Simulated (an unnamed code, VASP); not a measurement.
**Cu4Si (Si/Cu(100)): VASP beside the unnamed code**

Wanted: the spread between two codes on one cell, functional and k mesh. The structure shown is the start of the unnamed-code relaxation below; VASP solves that cell, so the two are compared at the walk's first step.

Calculated with the unnamed code; plane waves, with VASP 6.6.1 beside it; PBE.

## 1. The structure

The cell holds 5 atoms: 4 Cu and 1 Si. Its edges and angles: a = 2.553 Å, b = 2.553 Å, c = 25.152 Å, α = 90.0°, β = 90.0°, γ = 90.0°. Vacuum lies along c.

## 2. The unnamed code: relaxation, PBE

The unnamed code runs on its default PAW (the set named soft_2) files.

The two programs are compared at the cell with which this relaxation starts, whose forces are those of its first step.

input.yaml

```yaml
crystal:
  lattice:
    - [2.5526554801, 0.0, 0.0]
    - [0.0, 2.5526554801, 0.0]
    - [0.0, 0.0, 25.1518907564]
  atoms:
    - { symbol: Cu, position: [0.5, 0.5, 0.3578259816] }
    - { symbol: Cu, position: [0.0, 0.0, 0.4295899702] }
    - { symbol: Cu, position: [0.5, 0.5, 0.5025995848] }
    - { symbol: Cu, position: [0.0, 0.0, 0.5732360044] }
    - { symbol: Si, position: [0.5, 0.5, 0.6421740184] }
kpoints:
  mp_grid: { grid: [12, 12, 1] }
hamiltonian:
  xc: pbe
scf:
  occupations: { method: fermi_dirac, width: 0.1 }
  convergence: { dr2_threshold: 1.0e-08 }
efield:
  axis: 3
  dipole_correction: true
  ramp_position: 0.97
  ramp_width: 0.06
relax:
  f_tol: 0.02
  max_steps: 60
  constraints: [{ sites: [0, 1] }]
output:
  write_potential: true
  write_density: true
  volumetric_format: npy
```

On the command line:

```bash
dft run input.yaml --threads 4 --pin off --max-ram 16384MiB --backend cpu --events-out ev --progress --plain --runs-dir out
```

Numbers of over 12 decimals in the logs are rounded to 6 here.

What it wrote:

```text
Engine: dft, x86_64-unknown-linux-gnu
Pseudopotentials: kind: paw
Pseudopotential: Cu, paw, valence charge 19, recommended cutoff 420 eV (normal), Cu.paw
Pseudopotential: Si, paw, valence charge 4, recommended cutoff 420 eV (normal), Si.paw
Functional definition: PBE
  parameter kappa = 0.804
  parameter beta = 0.066725
  exchange = pbe_x(kappa = kappa, mu = beta*pi^2/3)
  correlation = pbe_c(beta = beta)
Crystal: 5 atoms, lattice volume = 163.891 Å³
Basis set: ecut = 420 eV, 3217 PW (Γ), exchange–correlation on 36×36×360 points (8 copies of the dense FFT grid, shifted against one another)
Bands: 48, of which v1, the nominal top of the filled ones, is band 40 counted from 1 (39 counted from 0)
Symmetry: 8 space group operations
Space group: P4mm (ITA 99), of the structure as read, at distance tolerance 5.5e-5 Å
k-points: 28 of 144
Non-local potential: Cu, projectors of the file, l = 0: 3, l = 1: 2, l = 2: 3, l = 3: 1
Non-local potential: Si, projectors of the file, l = 0: 2, l = 1: 2, l = 2: 2
PAW form: soft (Blöchl's): semilocal exchange-correlation on the pseudo side does not see the compensation charge
PAW one-centre angular grid: Cu, 590 points (default); XC on 64 Gauss nodes
PAW one-centre angular grid: Si, 110 points (default); XC on 64 Gauss nodes
Initial density: superposition of atomic densities (neutral atoms: chi_scale 0, normalization atom), corrected by the library's trained network
Initial wavefunctions: pseudopotential atomic-orbital guess
Functional: x = pbe(κ = 0.804, μ = 0.219515), c = pbe(β = 0.066725)
SCF iter   1: F=—  HF=-27135.393588 eV  |F-HF|=—  |Δ(HF+E_count)|=         —  Δρ=3.94e-3  dr2=1.39e-1  ethr=1.77e-3  p=-0.000 e·Å  D=-3.32e-4 V/Å  ΔV_dip=0.01 eV  dr2_dipole=4.24e-2  V_vac-E_F(+/−)=4.54/4.54 eV  ⟨swp⟩=9.5  Hψ=6424  notcnv=0  defer=14
efield: sawtooth ramp at fractional position 0.9700 (set: `efield.ramp_position`, or a place that a band, a saddle search or an elastic batch's reference lends), width 0.0600; the density the first Hamiltonian is built on has a dipole p = -0.000 e·Å; the dipole correction subtracts the counter field D = -3.32e-4 V/Å, which shifts the + side's vacuum level by +0.01 eV against the − side's; the planar-averaged density in the ramp window peaks in size at 2.9e-5 e/Å³
preconditioner: auto → LDOS  [metal: Δε(μ)=0.087 eV  Ē_g=7.732 eV  σ=0.100 eV  W_gap=0.21  n_scr=18 (ndim 8)  ℏωp=20.1 eV  f_vac=0.588  D(μ)=1.88/eV (n_scr^D=10)  β→1.0]
SCF iter   2: F=—  HF=-27135.402806 eV  |F-HF|=—  |Δ(HF+E_count)|=   9.22e-3  Δρ=6.95e-3  dr2=5.30e-2  ethr=1.74e-4  p=-0.015 e·Å  D=-1.62e-2 V/Å  ΔV_dip=0.41 eV  dr2_dipole=1.94e-4  V_vac-E_F(+/−)=5.03/4.62 eV  ⟨swp⟩=2.4  Hψ=2406  notcnv=0  defer=45
SCF iter   3: F=—  HF=-27135.391410 eV  |F-HF|=—  |Δ(HF+E_count)|=   1.14e-2  Δρ=1.57e-3  dr2=7.92e-3  ethr=6.62e-5  p=-0.013 e·Å  D=-1.48e-2 V/Å  ΔV_dip=0.37 eV  dr2_dipole=8.49e-4  V_vac-E_F(+/−)=4.98/4.61 eV  ⟨swp⟩=2.0  Hψ=1993  notcnv=0  defer=45
SCF iter   4: F=—  HF=-27135.390452 eV  |F-HF|=—  |Δ(HF+E_count)|=   9.58e-4  Δρ=8.50e-4  dr2=1.21e-3  ethr=9.90e-6  p=-0.013 e·Å  D=-1.44e-2 V/Å  ΔV_dip=0.36 eV  dr2_dipole=1.43e-4  V_vac-E_F(+/−)=4.95/4.59 eV  ⟨swp⟩=2.2  Hψ=2037  notcnv=0  defer=45
SCF iter   5: F=—  HF=-27135.390434 eV  |F-HF|=—  |Δ(HF+E_count)|=   1.75e-5  Δρ=4.50e-4  dr2=1.90e-4  ethr=1.51e-6  p=-0.014 e·Å  D=-1.49e-2 V/Å  ΔV_dip=0.38 eV  dr2_dipole=7.32e-6  V_vac-E_F(+/−)=4.97/4.60 eV  ⟨swp⟩=2.0  Hψ=1911  notcnv=0  defer=45
SCF iter   6: F=—  HF=-27135.390428 eV  |F-HF|=—  |Δ(HF+E_count)|=   6.01e-6  Δρ=8.29e-5  dr2=9.19e-6  ethr=2.38e-7  p=-0.013 e·Å  D=-1.48e-2 V/Å  ΔV_dip=0.37 eV  dr2_dipole=1.66e-8  V_vac-E_F(+/−)=4.97/4.60 eV  ⟨swp⟩=2.4  Hψ=2308  notcnv=0  defer=45
SCF iter   7: F=—  HF=-27135.390441 eV  |F-HF|=—  |Δ(HF+E_count)|=   1.30e-5  Δρ=7.08e-5  dr2=5.60e-6  ethr=1.15e-8  p=-0.013 e·Å  D=-1.47e-2 V/Å  ΔV_dip=0.37 eV  dr2_dipole=1.04e-7  V_vac-E_F(+/−)=4.97/4.60 eV  ⟨swp⟩=2.8  Hψ=2420  notcnv=0  defer=43
SCF iter   8: F=—  HF=-27135.390451 eV  |F-HF|=—  |Δ(HF+E_count)|=   9.93e-6  Δρ=2.01e-5  dr2=9.06e-7  ethr=7.01e-9  p=-0.013 e·Å  D=-1.46e-2 V/Å  ΔV_dip=0.37 eV  dr2_dipole=4.21e-10  V_vac-E_F(+/−)=4.97/4.60 eV  ⟨swp⟩=2.0  Hψ=1793  notcnv=0  defer=43
SCF iter   9: F=—  HF=-27135.390454 eV  |F-HF|=—  |Δ(HF+E_count)|=   3.01e-6  Δρ=1.26e-5  dr2=2.36e-7  ethr=1.13e-9  p=-0.013 e·Å  D=-1.46e-2 V/Å  ΔV_dip=0.37 eV  dr2_dipole=2.79e-8  V_vac-E_F(+/−)=4.97/4.60 eV  ⟨swp⟩=2.0  Hψ=1953  notcnv=0  defer=42
SCF iter  10: F=—  HF=-27135.390454 eV  |F-HF|=—  |Δ(HF+E_count)|=   8.28e-8  Δρ=4.29e-6  dr2=3.40e-8  ethr=2.94e-10  p=-0.013 e·Å  D=-1.45e-2 V/Å  ΔV_dip=0.37 eV  dr2_dipole=4.01e-11  V_vac-E_F(+/−)=4.97/4.60 eV  ⟨swp⟩=2.0  Hψ=1889  notcnv=0  defer=42
[...]
efield: sawtooth ramp at fractional position 0.9700 (set: `efield.ramp_position`, or a place that a band, a saddle search or an elastic batch's reference lends), width 0.0600; the density the first Hamiltonian is built on has a dipole p = -0.009 e·Å; the dipole correction subtracts the counter field D = -9.97e-3 V/Å, which shifts the + side's vacuum level by +0.25 eV against the − side's; the planar-averaged density in the ramp window peaks in size at 1.0e-5 e/Å³
preconditioner: auto → LDOS  [metal: Δε(μ)=0.069 eV  Ē_g=7.614 eV  σ=0.100 eV  W_gap=0.17  n_scr=18 (ndim 8)  ℏωp=20.1 eV  f_vac=0.578  D(μ)=1.99/eV (n_scr^D=10)  β→1.0]
SCF iter   2: F=—  HF=-27135.458856 eV  |F-HF|=—  |Δ(HF+E_count)|=   3.53e-4  Δρ=3.06e-4  dr2=3.69e-4  ethr=1.09e-6  p=-0.009 e·Å  D=-1.03e-2 V/Å  ΔV_dip=0.26 eV  dr2_dipole=5.39e-5  V_vac-E_F(+/−)=4.82/4.57 eV  ⟨swp⟩=2.0  Hψ=2580  notcnv=0  defer=44
SCF iter   3: F=—  HF=-27135.458802 eV  |F-HF|=—  |Δ(HF+E_count)|=   5.40e-5  Δρ=1.40e-4  dr2=2.81e-5  ethr=4.61e-7  p=-0.009 e·Å  D=-1.01e-2 V/Å  ΔV_dip=0.26 eV  dr2_dipole=1.90e-6  V_vac-E_F(+/−)=4.82/4.57 eV  ⟨swp⟩=2.0  Hψ=2015  notcnv=0  defer=44
SCF iter   4: F=—  HF=-27135.458784 eV  |F-HF|=—  |Δ(HF+E_count)|=   1.79e-5  Δρ=1.96e-4  dr2=4.04e-5  ethr=3.51e-8  p=-0.009 e·Å  D=-1.02e-2 V/Å  ΔV_dip=0.26 eV  dr2_dipole=1.69e-6  V_vac-E_F(+/−)=4.82/4.56 eV  ⟨swp⟩=3.0  Hψ=2971  notcnv=0  defer=44
SCF iter   5: F=—  HF=-27135.458783 eV  |F-HF|=—  |Δ(HF+E_count)|=   4.39e-7  Δρ=2.44e-5  dr2=1.40e-6  ethr=3.51e-8  p=-0.009 e·Å  D=-1.03e-2 V/Å  ΔV_dip=0.26 eV  dr2_dipole=5.98e-9  V_vac-E_F(+/−)=4.82/4.56 eV  ⟨swp⟩=2.1  Hψ=2213  notcnv=0  defer=44
SCF iter   6: F=—  HF=-27135.458788 eV  |F-HF|=—  |Δ(HF+E_count)|=   4.33e-6  Δρ=1.59e-5  dr2=3.25e-7  ethr=1.75e-9  p=-0.009 e·Å  D=-1.02e-2 V/Å  ΔV_dip=0.26 eV  dr2_dipole=2.14e-8  V_vac-E_F(+/−)=4.82/4.56 eV  ⟨swp⟩=2.1  Hψ=1996  notcnv=0  defer=44
SCF iter   7: F=—  HF=-27135.458788 eV  |F-HF|=—  |Δ(HF+E_count)|=   2.89e-8  Δρ=2.47e-6  dr2=1.42e-8  ethr=4.06e-10  p=-0.009 e·Å  D=-1.02e-2 V/Å  ΔV_dip=0.26 eV  dr2_dipole=3.19e-9  V_vac-E_F(+/−)=4.82/4.56 eV  ⟨swp⟩=2.1  Hψ=1935  notcnv=0  defer=44
SCF iter   8: F=-27135.458788 eV  HF=-27135.458788 eV  |F-HF|=2.46e-8  |Δ(HF+E_count)|=   8.27e-8  Δρ=1.31e-6  dr2=2.49e-9  ethr=1.25e-11  p=-0.009 e·Å  D=-1.02e-2 V/Å  ΔV_dip=0.26 eV  dr2_dipole=2.23e-10  V_vac-E_F(+/−)=4.82/4.56 eV  ⟨swp⟩=9.4  Hψ=9178  notcnv=0
SCF 4 converged in 8 iterations: F = -27135.458788 eV  dr2 = 2.49e-9
relax step   4: F+E_penalty+E_count = -27135.45878790 eV  Δ(F+E_penalty+E_count) = -1.133e-4 eV  max|allowed force component| = 9.401e-3 eV/Å  Δτ_max = 0.0111 Å  (8 SCF iters, accepted)
NSCF: frozen V_eff on 28 k-points
the band table was solved once a step of the walk had ended and its energy, with any forces and stress, was formed, with the checks that follow a solve (7092 applications of the Hamiltonian). They found nothing against the state; the energy, forces and stress were not computed again (output.eigenvalues in the input reference)
WARN: The output density's exchange-correlation potential varies sharply where the density is thin. Do not read a vacuum level from v_tot or v_xc, or from such a field of the output density. On a cell that repeats whose density bears no net charge and no dipole along the vacuum's axis use v_es (v_loc + v_h of the components); under efield.dipole_correction with no amplitude use v_es + v_field, which holds any externa [...]
SCF converged after 8 iterations
Free energy (F): -27135.458788 eV
Harris-Foulkes:  -27135.458788 eV  (|F-HF|=2.46e-8)
Internal energy: -27135.395159 eV  (E = F + TS)
E sigma→0 (E₀):  -27135.426974 eV
Entropy (-TS):   -0.063629 eV (-12.726 meV/atom)
Fermi energy:    2.858611 eV
Dipole field:    D = -0.010262 V/Å  (p = -0.009295 e·Å, saw-weighted, corrected)
Work function:   Φ+ = 4.8223 eV   Φ− = 4.5642 eV
Levels:          The Fermi level and band energies are counted from a zero that moves with the ramp; work functions are not
--- Per-component energies (eV) ---
  E_band       = -2497.949905
  E_kinetic    = 1238.141298
  E_local      = -194089.750909  (includes V_loc(G=0)·N_el)
  E_nonlocal   = 1588.298143
  E_hartree    = 95544.087143
  E_xc         = -411.656616
  E_vxc        = -506.586798  (∫ρ·V_xc dr)
  E_paw        = -7167.220269  (= ΣΔE_a)
  E_vpaw       = -1815.741434  (= ΣTr[D̂ρ^β])
  E_aug_tail   = 0.001127  (compensation charges beyond the density's cutoff)
  E_efield     = 0.000048  (sawtooth field / dipole correction)
  E_vefield    = -0.499527  (∫n·V_field dr)
  E_ewald      = 76162.704879
  E_smearing   = -0.063629  (= −TS)
  E_closure    = -0.000000  (closes the sum)
  Σ components = -27135.458788   (vs F -27135.458788, Δ=0.00e0)
--- Forces (eV/Å), atoms counted from 1 ---
  atom   1  Cu     0.00000000     0.00000000     0.11437352
  atom   2  Cu     0.00000000     0.00000000    -0.10387566
  atom   3  Cu    -0.00000000     0.00000000    -0.00940069
  atom   4  Cu     0.00000000     0.00000000    -0.00422562
  atom   5  Si     0.00000000     0.00000000     0.00315087
  max |Σ_I F_I| component: 2.24e-5 eV/Å
--- Band table (eV; the first three rows and the last of 28) ---
  k-point 0: bands = [... 36 lower, 1.1470, 1.1500, 1.3859, 1.3859, 1.4466, 3.3838, 6.6158, 7.2956, ... 4 higher]
  k-point 1: bands = [... 36 lower, 1.1060, 1.1874, 1.3736, 1.4362, 1.6216, 3.7161, 6.7725, 7.4591, ... 4 higher]
  k-point 2: bands = [... 36 lower, 1.0439, 1.0616, 1.3131, 1.4305, 2.2611, 4.4853, 6.2408, 7.2539, ... 4 higher]
  k-point 27: bands = [... 36 lower, 1.8846, 1.8846, 2.7567, 5.2819, 5.4203, 5.4203, 7.3319, 7.3319, ... 4 higher]
--- Relaxed structure (4 steps of the walk, 4 accepted, 0 SCFs on fresh bases) ---
  F+E_penalty+E_count = -27135.45878790 eV   max|allowed force component| = 9.401e-3 eV/Å
  atoms:
    - { symbol: Cu, position: [0.5, 0.5, 0.357826] }
    - { symbol: Cu, position: [0.0, 0.0, 0.429590] }
    - { symbol: Cu, position: [0.5, 0.5, 0.502315] }
    - { symbol: Cu, position: [0, 0.0, 0.576486] }
    - { symbol: Si, position: [0.5, 0.5, 0.651561] }
```

Run time: 40 s. Hardware: 4 threads of Intel Xeon Platinum 8259CL at 2.50GHz (Skylake/Cascade Lake), shared host; peak memory 0.63 GiB.

The column dr2 measures how far the density is from self-consistency, as an energy; F and HF (Harris–Foulkes) agree once it is small.

## 3. VASP: single point, PBE, start cell, pair 1

The same cell, functional, mesh and smearing now go to VASP, with its own data sets.

Lines of VASP's logs that name or quote its potential files are left out.

INCAR

```
SYSTEM = Cu4Si
PREC = Accurate
ENCUT = 520
EDIFF = 1E-06
NELM = 120
ISMEAR = -1
SIGMA = 0.1
LREAL = .FALSE.
ALGO = Normal
GGA = PE
NBANDS = 30
LASPH = .TRUE.
LORBIT = 11
LWAVE = .FALSE.
LCHARG = .FALSE.
ISIF = 2
LDIPOL = .TRUE.
IDIPOL = 3
DIPOL = 0.5 0.5 0.501
LVHAR = .TRUE.
GGA_COMPAT = .FALSE.
NELMDL = -8
KPAR = 4
```

POSCAR

```
Cu4Si
1.0
    2.5526554801      0.0000000000      0.0000000000
    0.0000000000      2.5526554801      0.0000000000
    0.0000000000      0.0000000000     25.1518907564
Cu Si
4 1
Direct
    0.5000001018      0.5000001018      0.3578259816
    0.0000001018      0.0000001018      0.4295899702
    0.5000001018      0.5000001018      0.5025995907
    0.0000001018      0.0000001018      0.5732359901
    0.5000001018      0.5000001018      0.6421740280
```

KPOINTS

```
Automatic mesh
0
Gamma
12 12 1
0 0 0
```

PAW data sets: Cu and Si (PBE family, release 64).

On the command line:

```bash
mpirun -np 4 vasp_std
```

What it wrote:

```text
[banner, memory and clock lines left out]
running    4 mpi-ranks, on    1 nodes
 distrk:  each k-point on    1 cores,    4 groups
 distr:  one band on    1 cores,    1 groups

 POSCAR found type information on POSCAR CuSi
 POSCAR found :  2 types and       5 ions
 LDA part: xc-table for (Slater+PW92), standard interpolation
 POSCAR, INCAR and KPOINTS ok, starting setup
 FFT: planning ... GRIDC
 FFT: planning ... GRID_SOFT
 FFT: planning ... GRID
 WAVECAR not read
 entering main loop
       N       E                     dE             d eps       ncg     rms          rms(c)
DAV:   1     0.391171647558E+03    0.39117E+03   -0.20694E+04  1680   0.184E+03
DAV:   2     0.792877825935E+01   -0.38324E+03   -0.36940E+03  1710   0.377E+02
DAV:   3    -0.222866516130E+02   -0.30215E+02   -0.28354E+02  1952   0.156E+02
DAV:   4    -0.235762320379E+02   -0.12896E+01   -0.12741E+01  2140   0.347E+01
DAV:   5    -0.236371520973E+02   -0.60920E-01   -0.60889E-01  2566   0.577E+00
DAV:   6    -0.236384858313E+02   -0.13337E-02   -0.13337E-02  2532   0.848E-01
DAV:   7    -0.236385075644E+02   -0.21733E-04   -0.21730E-04  2572   0.119E-01
DAV:   8    -0.236385082463E+02   -0.68194E-06   -0.68201E-06  1972   0.200E-02    0.178E+01
DAV:   9    -0.294986039703E+02   -0.58601E+01   -0.66061E+01  2056   0.201E+02    0.124E+01
DAV:  10    -0.374095804109E+02   -0.79110E+01   -0.82848E+01  3208   0.251E+02    0.428E+01
DAV:  11    -0.215880477912E+02    0.15822E+02   -0.46917E+01  2660   0.907E+01    0.958E+00
DAV:  12    -0.194795110631E+02    0.21085E+01   -0.99729E+00  2904   0.764E+01    0.394E+00
DAV:  13    -0.194475349079E+02    0.31976E-01   -0.16994E+00  2534   0.332E+01    0.246E+00
DAV:  14    -0.193249422853E+02    0.12259E+00   -0.51277E-01  2098   0.233E+01    0.171E+00
[...]
DAV:  26    -0.192331064067E+02   -0.37451E-04   -0.28547E-05  2478   0.113E-01    0.676E-03
DAV:  27    -0.192331330743E+02   -0.26668E-04   -0.66767E-06  1942   0.115E-01    0.638E-03
DAV:  28    -0.192331560643E+02   -0.22990E-04   -0.55526E-06  1686   0.757E-02    0.229E-03
DAV:  29    -0.192331704290E+02   -0.14365E-04   -0.32130E-06  1446   0.460E-02    0.137E-03
DAV:  30    -0.192331765950E+02   -0.61660E-05   -0.12574E-06  1136   0.136E-02    0.114E-03
DAV:  31    -0.192331776563E+02   -0.10613E-05   -0.25980E-07  1110   0.156E-02    0.884E-04
DAV:  32    -0.192331800806E+02   -0.24243E-05   -0.32255E-07  1040   0.166E-02    0.685E-04
DAV:  33    -0.192331805473E+02   -0.46675E-06   -0.91912E-08  1092   0.652E-03
   1 F= -.19233181E+02 E0= -.19202326E+02  d E =-.617082E-01
```

Hardware: 4 MPI ranks of Intel Xeon Platinum 8488C (Sapphire Rapids), shared host.

OUTCAR, selected parts (step 3):

```text
ion  position               nearest neighbor table
   1  0.500  0.500  0.358-   2 2.55   2 2.55   2 2.55   2 2.55
   2  0.000  0.000  0.430-   1 2.55   1 2.55   1 2.55   1 2.55   3 2.57   3 2.57   3 2.57   3 2.57

  LATTYP: Found a simple tetragonal cell.
 ALAT       =     2.5526554801
 C/A-ratio  =     9.8532257692

 Subroutine GETGRP returns: Found  8 space group operations
 (whereof  8 operations were pure point group operations)

The static configuration has the point symmetry C_4v.

 Found     28 irreducible k-points:

   k-points           NKPTS =     28   k-points in BZ     NKDIM =     28   number of bands    NBANDS=     30

   dimension x,y,z NGX =    20 NGY =   20 NGZ =  192
   dimension x,y,z NGXF=    40 NGYF=   40 NGZF=  384

   ENCUT  =  520.0 eV  38.22 Ry    6.18 a.u.   4.75  4.75 46.77*2*pi/ulx,y,z

   NELECT =      48.0000    total number of electrons

 k-points in reciprocal lattice and weights: Automatic mesh
   0.00000000  0.00000000  0.00000000       0.007
   0.08333333  0.00000000  0.00000000       0.028
   0.16666667  0.00000000  0.00000000       0.028
   0.25000000  0.00000000  0.00000000       0.028
   0.33333333  0.00000000  0.00000000       0.028
   0.41666667  0.00000000  0.00000000       0.028
   0.50000000  0.00000000  0.00000000       0.014
   0.08333333  0.08333333  0.00000000       0.028
   0.16666667  0.08333333  0.00000000       0.056
[...]
0.50000000  0.41666667  0.00000000       0.028
   0.50000000  0.50000000  0.00000000       0.007

 dipolmoment           0.000000      0.000000      0.013755 electrons x Angstroem

 average (electrostatic) potential at core
       1 -70.7303       2 -71.1406       3 -71.1566       4 -71.7853       5 -89.5235

 E-fermi :   0.1111

 k-point     1 :       0.0000    0.0000    0.0000
  band No.  band energies     occupation
    ...
     21      -1.6749      2.00000
     22      -1.4269      2.00000
     23      -1.4004      2.00000
     24      -1.4004      2.00000
     25      -1.3287      2.00000
     26       0.7510      0.00332
     27       4.1708      0.00000
     28       4.5583      0.00000
     29       5.2252      0.00000
     30       6.1760      0.00000

 k-point     2 :       0.0833    0.0000    0.0000
  band No.  band energies     occupation
    ...
     21      -1.7153      2.00000
     22      -1.5716      2.00000
     23      -1.4073      2.00000
     24      -1.3438      2.00000
     25      -1.0326      1.99998
     26       1.0832      0.00012
     27       4.3232      0.00000
     28       4.7239      0.00000
     29       5.3768      0.00000
     30       5.9147      0.00000

 k-point     3 :       0.1667    0.0000    0.0000
  band No.  band energies     occupation
    ...
     21      -1.7596      2.00000
     22      -1.7021      2.00000
     23      -1.4629      2.00000
     24      -1.3533      2.00000
     25      -0.3862      1.98625
     26       1.8594      0.00000
     27       3.3825      0.00000
     28       4.7916      0.00000
     29       5.2208      0.00000
     30       5.8440      0.00000

  Total        0.2773354      0.2773354      1.8568609      0.0000000      0.0000000      0.0000000
  in kB        2.7111952      2.7111952     18.1524361      0.0000000      0.0000000      0.0000000
  external PRESSURE =       7.8582755 kB  Pullay stress =       0.0000000 kB

  energy-cutoff  :      520.00
  volume of cell :      163.89
      direct lattice vectors                 reciprocal lattice vectors
     2.552655480  0.000000000  0.000000000     0.391748909  0.000000000  0.000000000
     0.000000000  2.552655480  0.000000000     0.000000000  0.391748909  0.000000000
     0.000000000  0.000000000 25.151890756     0.000000000  0.000000000  0.039758442

 POSITION                                       TOTAL-FORCE (eV/Angst)
 -----------------------------------------------------------------------------------
      1.27633      1.27633      9.00000         0.000000      0.000000      0.082323
      0.00000      0.00000     10.80500         0.000000     -0.000000     -0.085942
      1.27633      1.27633     12.64133         0.000000     -0.000000     -0.450384
      0.00000      0.00000     14.41797         0.000000      0.000000     -0.250211
      1.27633      1.27633     16.15189         0.000000      0.000000      0.704215
 -----------------------------------------------------------------------------------
    total drift:                               -0.000134     -0.000134     -0.000525

  FREE ENERGIE OF THE ION-ELECTRON SYSTEM (eV)
  ---------------------------------------------------
  free  energy   TOTEN  =       -19.2331805473 eV

  energy  without entropy=      -19.1714723574  energy(sigma->0) =      -19.20232645

 vacuum level on the upper side and lower side of the slab         5.078         4.694

 total charge
# of ion       s       p       d       tot
------------------------------------------
    1        0.441   0.260   9.207   9.908
    2        0.442   0.374   9.174   9.990
    3        0.446   0.392   9.175  10.014
    4        0.465   0.471   9.172  10.108
    5        0.792   0.798   0.000   1.590
--------------------------------------------------
tot          2.587   2.296  36.727  41.610

[... 3 further parts left out ...]
```

(Continued in part 2 of 2.)

[Lines on the potential files, build, host, timing and source positions are cut from VASP's logs without a mark.]

[Logs are printed without paths, hosts, clocks, repeated set-up lines and the standing remarks that a program may print on its own settings, such as how far it seeks lower states.]

[Hosts, paths, dates, database ids (printed as entryN), source tags and the programs' standing remarks are cut or masked in the printed files.]

[VASP runs that did not converge can be left out without a line of their own.]
